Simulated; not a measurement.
An input:

```yaml
crystal:
  lattice:
    - [5.8125213604, 0.0, 0.0]
    - [0.0, 5.8125213604, 0.0]
    - [0.0, 0.0, 5.8125213604]
  atoms:
    - { symbol: Sc, position: [0.0, 0.0, 1.0] }
    - { symbol: Sc, position: [0.5, 0.5, 0.5] }
    - { symbol: Sc, position: [0.25, 0.0, 0.5] }
    - { symbol: Sc, position: [0.75, 0.0, 0.5] }
    - { symbol: Sc, position: [0.5, 0.25, 1.0] }
    - { symbol: Sc, position: [0.5, 0.75, 1.0] }
    - { symbol: Sc, position: [1.0, 0.5, 0.25] }
    - { symbol: Sc, position: [1.0, 0.5, 0.75] }
hamiltonian:
  xc: pbesol
  pseudopotentials:
    kind: paw
    paw:
      Sc: "pseudopotentials/Sc.paw"
basis:
  ecutwfc: 420
  fft_grid_basis: typed
kpoints:
  mp_grid: { grid: [6, 6, 6], shift: [0, 0, 0] }
magnetization:
  spin_polarized: false
scf:
  occupations: { method: fermi_dirac, width: 0.1 }
```

Output

```
Warning: the record states the generating functional pbe (its physics header spells it `PBE`), which answers neither for hamiltonian.xc's functional nor for the pbesol family's — results may be inconsistent (PPs are generated against a specific XC)
Engine: dft, aarch64-unknown-linux-gnu
Pseudopotentials: kind: paw
Pseudopotential: Sc, paw, valence charge 11, recommended cutoff 420 eV (normal) 
Functional definition: PBEsol
  exchange = pbesol_x
  correlation = pbesol_c
Crystal: 8 atoms, lattice volume = 196.378 Å³
Basis set: ecut = 420 eV, 3887 PW (Γ)
Bands: 53, of which v1, the nominal top of the filled ones, is band 44 counted from 1 (43 counted from 0)
Symmetry: 48 space group operations
Space group: Pm-3n (ITA 223), of the structure as read, at distance tolerance 5.8e-5 Å
k-points: 20 of 216
Non-local potential: Sc, projectors of the file, l = 0: 3, l = 1: 2, l = 2: 3, l = 3: 1
PAW form: soft (Blöchl's): semilocal exchange-correlation on the pseudo side does not see the compensation charge
PAW frozen core: Sc, regenerated for the run's functional, and the local potential with it (the file was generated under x = pbe(κ = 0.804, μ = 0.2195149727645171), c = pbe(β = 0.06672455060314922))
PAW one-centre angular grid: Sc, 590 points (default); XC on 64 Gauss nodes
Initial density: superposition of atomic densities (neutral atoms: chi_scale 0, normalization atom), corrected by the library's trained network
Initial wavefunctions: pseudopotential atomic-orbital guess
Functional: x = pbesol(κ = 0.804, μ = 0.12345679012345678), c = pbesol(β = 0.046)
SCF iter   1: F=—  HF=-16889.368759 eV  |F-HF|=—  |Δ(HF+E_count)|=         —  Δρ=5.93e-3  dr2=1.09e-1  ethr=1.77e-3  ⟨swp⟩=6.2  Hψ=9212  notcnv=0
automatic band count: the SCF goes on with 62 bands, as 53 were too few: the levels above may hold too much charge
SCF iter   2: F=—  HF=-16889.361662 eV  |F-HF|=—  |Δ(HF+E_count)|=   7.10e-3  Δρ=3.04e-3  dr2=2.89e-2  ethr=1.24e-4  ⟨swp⟩=1.2  Hψ=1449  notcnv=0
SCF iter   3: F=—  HF=-16889.356358 eV  |F-HF|=—  |Δ(HF+E_count)|=   5.30e-3  Δρ=4.44e-4  dr2=5.49e-4  ethr=3.29e-5  ⟨swp⟩=2.0  Hψ=1470  notcnv=0
SCF iter   4: F=—  HF=-16889.356290 eV  |F-HF|=—  |Δ(HF+E_count)|=   6.76e-5  Δρ=1.41e-4  dr2=6.10e-5  ethr=6.24e-7  ⟨swp⟩=2.3  Hψ=1764  notcnv=0
SCF iter   5: F=—  HF=-16889.356280 eV  |F-HF|=—  |Δ(HF+E_count)|=   9.64e-6  Δρ=3.96e-5  dr2=3.95e-6  ethr=6.93e-8  ⟨swp⟩=1.9  Hψ=1296  notcnv=0
SCF iter   6: F=-16889.356279 eV  HF=-16889.356279 eV  |F-HF|=3.15e-8  |Δ(HF+E_count)|=   9.35e-7  Δρ=6.77e-6  dr2=9.77e-8  ethr=1.14e-10  ⟨swp⟩=1.2  Hψ=3565  notcnv=0
SCF 1 converged in 6 iterations: F = -16889.356279 eV  dr2 = 9.77e-8
SCF converged after 6 iterations
Free energy (F): -16889.356279 eV
Harris-Foulkes:  -16889.356279 eV  (|F-HF|=3.15e-8)
Internal energy: -16888.561612 eV  (E = F + TS)
E sigma→0 (E₀):  -16888.958946 eV
Entropy (-TS):   -0.794667 eV (-99.333 meV/atom)
Fermi energy:    9.300360 eV
--- Per-component energies (eV) ---
  E_band       = -1342.147512
  E_kinetic    = 2083.034090
  E_local      = -6767.787629  (includes V_loc(G=0)·N_el)
  E_nonlocal   = 677.206141
  E_hartree    = 2308.812881
  E_xc         = -823.170127
  E_vxc        = -1023.652381  (∫ρ·V_xc dr)
  E_paw        = -7457.096586  (= ΣΔE_a)
  E_vpaw       = -928.577793  (= ΣTr[D̂ρ^β])
  E_aug_tail   = 0.000082  (compensation charges beyond the density's cutoff)
  E_ewald      = -6910.592664
  E_core_change = 1.032200  (= ΣΔE_core)
  E_smearing   = -0.794667  (= −TS)
  E_closure    = -0.000000  (closes the sum)
  Σ components = -16889.356279   (vs F -16889.356279, Δ=0.00e0)
```

Launched by

```sh
dft run input.yaml --threads 4 --pin off --max-ram 8192MiB --backend cpu --events-out ev --progress --plain --runs-dir out
```

On 4 threads of Arm Neoverse N1 (shared host) this took about 7.3 s of wall time and 27 s of CPU time, with 0.72 GiB at the peak.
